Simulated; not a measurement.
## SiS₂ (R-3m) at 3 levels of theory

One geometry, relaxed with PBE+D3(BJ); plane waves with PAW potentials, scalar-relativistic. No spin polarisation. Gaps are the least over mesh and band path; pressure is positive in compression.

```cif
data_structure
_symmetry_space_group_name_H-M 'R-3m:H'
_symmetry_Int_Tables_number 166
_cell_length_a 3.2688
_cell_length_b 3.2688
_cell_length_c 17.4429
_cell_angle_alpha 90.000
_cell_angle_beta 90.000
_cell_angle_gamma 120.000
_cell_volume 161.41
loop_
_atom_site_label
_atom_site_type_symbol
_atom_site_symmetry_multiplicity
_atom_site_Wyckoff_symbol
_atom_site_fract_x
_atom_site_fract_y
_atom_site_fract_z
_atom_site_occupancy
Si1 Si 3 b 0.66667 0.33333 0.83333 1
S1 S 6 c 0.00000 0.00000 0.75757 1
```

```tsv
level	cutoff (eV)	k mesh	gap (eV)	pressure (GPa)
PBE+D3(BJ)	420	12×12×12	1.11	0.0
r2SCAN	500	12×12×12	1.45	1.3
PBEsol	420	12×12×12	1.02	0.1
```

The cell holds layers, chains or molecules whose binding is poorly described in rows without D3.

The cell was found from a structure generator's guess, not taken from experiment.

Wall times with 3 atoms in the input, where recorded: PBE+D3(BJ) cell relaxation, 19 s; PBEsol single point, 43 s; PBE+D3(BJ) single point, 44 s; r2SCAN single point, 78 s. They ran on one thread of Arm Neoverse V1. The times give a sense of scale, and aren't a controlled comparison. The hosts were shared, and the program was a development build.
